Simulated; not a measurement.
A series in volume ratio on LaMg

Results calculated with an electronic-structure code, not measured. Plane-wave density functional theory, PAW datasets, Gaussian smearing 0.05 eV: equation of state, the given zero-pressure cell scaled in volume with shape and atoms relaxed.

The cell before it is scaled or strained (space group Pm-3m, No. 221):
```
CELL_PARAMETERS angstrom
3.88470 0.00000 0.00000
0.00000 3.88470 0.00000
0.00000 0.00000 3.88470
ATOMIC_POSITIONS crystal
La 0.00000 0.00000 0.00000
Mg 0.50000 0.50000 0.50000
```

Settings of every row: functional revPBE; exact exchange fraction 0; fraction rule fixed; exchange screening 0 Å⁻¹; dispersion D3(BJ); spin treatment none; moment partition spheres; spin axis none; wave cutoff 420 eV; k mesh 8x8x8.

Atom hubbard u: 0 on all atoms.

Limits: no spin-orbit coupling, which matters for these elements.

```
row  volume ratio  V (Å³/atom)  pressure (GPa)  energy above given cell (meV per atom)
  1          0.96        28.14            1.51                                    4.99
  2          0.98       28.726            0.69                                    1.08
  3             1       29.312           -0.05                                       0
  4          1.02       29.898               ?                                       ?
  5          1.04       30.484           -1.36                                    5.41
```

Question: what pressure and energy above given cell should row 4 give?

Worked fit of pressure. Take u = (V_r/V)^(2/3) − 1 with V_r = 29.019 Å³ an atom, which is twice the finite (Eulerian) strain; such expansions in the strain, on which the Birch-Murnaghan equation of state is built, carry the rest volume and the bulk modulus. The shown rows have u = 0.02072, 0.00679, -0.00668, -0.0323. Least squares give pressure = 0.312 + 55.4 × u + 112.9 × u² GPa; a straight line predicts inner rows, each left out in turn, worse (root mean square 0.049 against 0.0073 GPa). All shown rows lie on it to the printed digit. The pressure vanishes at u = -0.0057, or V = 29.27 Å³ an atom, and there the bulk modulus with shape and atoms relaxed is B = −V dP/dV = (2/3)(1 + u) dP/du = 35.9 GPa. The withheld row has u = -0.0197, so the fit gives 0.312 + 55.4 × (-0.0197) + 112.9 × (-0.0197)² = -0.74 GPa.

The calculation gave -0.73 GPa. The fit lies 0.01 GPa (1.4 % of the value, 0.35 % of the column's range) below it, one unit of the last digit.

Worked fit of energy above given cell. Take u = (V_r/V)^(2/3) − 1 with V_r = 29.019 Å³ an atom, which is twice the finite (Eulerian) strain; such expansions in the strain, on which the Birch-Murnaghan equation of state is built, carry the rest volume and the bulk modulus. The shown rows have u = 0.02072, 0.00679, -0.00668, -0.0323. Least squares give energy above given cell = 0.198 + 77.96 × u + 7407.4 × u² meV per atom; a straight line predicts inner rows, each left out in turn, worse (root mean square 3.3 against 0.022 meV per atom). The rows lie off it by 0.00, 0.01, -0.01, 0.00. Its lowest point lies at u = -0.0053, or V = 29.25 Å³ an atom, and the curvature there gives the bulk modulus with shape and atoms relaxed, B = (4/9)(1 + u)² E″(u)/V = 35.7 GPa. The withheld row has u = -0.0197, so the fit gives 0.198 + 77.96 × (-0.0197) + 7407.4 × (-0.0197)² = 1.54 meV per atom.

The calculation gave 1.51 meV per atom. The fit lies 0.03 meV per atom (2 % of the value, 0.55 % of the column's range) above it; its largest miss of a shown row is 0.01 meV per atom.

Cost: 5 of the runs behind this (inputs of 2 atoms) took 0.75 to 0.8 s of wall time each (median 0.76 s), on 4 threads of Arm Neoverse V1. Launch command: `dft run input.yaml --threads 4 --pin off --max-ram 6144MiB --backend cpu --events-out ev --progress --plain --runs-dir out`. The hosts were shared, and the program was a development build.
